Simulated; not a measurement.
OsO2 (Fm-3m): G0W0 and the choice of datasets

```
Os O
1.0
     0.00000    2.42500    2.42500
     2.42500    0.00000    2.42500
     2.42500    2.42500    0.00000
Os O
1 2
Direct
  0.00000 0.00000 0.00000
  0.25000 0.25000 0.25000
  0.75000 0.75000 0.75000
```

Held fixed:

| Item | Value |
| --- | --- |
| orbitals | PBE |
| k mesh | 4×4×4 |
| empty bands | 184 |
| response cutoff | 200 eV |
| frequencies | plasmon pole, fitted at 0 and 31.09i eV |
| q → 0 term | analytic weight of Carrier, Rohra and Görling |
| band sums | cut at the band count |
| spin-orbit coupling | off |

The gap is read from k = (0.25, -0.5, -0.25) to k = (0, 0, -0.5), linearised, between the Kohn-Sham band edges among the points solved. The direct gap is read between the top filled and lowest empty Kohn-Sham band at Γ. ε∞ is the electronic dielectric constant on this mesh.

Task: Taking all-electron, 3630 eV as the reference, which of the others (hard PAW, 700 eV; hand-made PAW, accurate, 900 eV; hand-made PAW, 930 eV; JTH PAW, 700 eV; soft PAW (1st gen.), 420 eV; norm-conserving, 1240 eV) gives the gap farthest from it?

Result: Farthest from all-electron, 3630 eV in the G0W0 gap: norm-conserving, 1240 eV (-0.07 eV). The nearest differs by 0.003 eV.

```json
{"datasets, wave cutoff": "all-electron, 3630 eV", "KS gap (eV)": "0.99", "G0W0 gap (eV)": "1.89", "direct at Γ (eV)": "6.87", "ε∞": "14.3"}
{"datasets, wave cutoff": "hard PAW, 700 eV", "KS gap (eV)": "0.99", "G0W0 gap (eV)": "1.89", "direct at Γ (eV)": "6.87", "ε∞": "14.3"}
{"datasets, wave cutoff": "hand-made PAW, accurate, 900 eV", "KS gap (eV)": "0.98", "G0W0 gap (eV)": "1.88", "direct at Γ (eV)": "6.90", "ε∞": "14.4"}
{"datasets, wave cutoff": "hand-made PAW, 930 eV", "KS gap (eV)": "0.98", "G0W0 gap (eV)": "1.88", "direct at Γ (eV)": "6.90", "ε∞": "14.3"}
{"datasets, wave cutoff": "JTH PAW, 700 eV", "KS gap (eV)": "0.96", "G0W0 gap (eV)": "1.87", "direct at Γ (eV)": "6.98", "ε∞": "14.6"}
{"datasets, wave cutoff": "soft PAW (1st gen.), 420 eV", "KS gap (eV)": "0.98", "G0W0 gap (eV)": "1.90", "direct at Γ (eV)": "6.80", "ε∞": "14.3"}
{"datasets, wave cutoff": "norm-conserving, 1240 eV", "KS gap (eV)": "0.96", "G0W0 gap (eV)": "1.82", "direct at Γ (eV)": "6.44", "ε∞": "14.5"}
```

The cell is a model at fixed atoms and needn't be the relaxed known crystal. Open d or f shells are treated without spin polarisation, so the state needn't be the lowest. Soft PAW datasets can miss an all-electron G0W0 gap by more than 5 %. With norm-conserving pseudopotentials the core–valence exchange is only approximate, which can shift gaps by tenths of an eV and RPA lattice constants by most of a per cent. Points k are given in fractions of the reciprocal vectors. The mesh is coarse, so these are values at the stated settings, not converged ones. Band sums or response are cut, so the gap isn't at its basis limit. The gap is read on the mesh, and the crystal's band edges can lie off it. Meshes this coarse can overestimate the dielectric constant by a tenth and more.
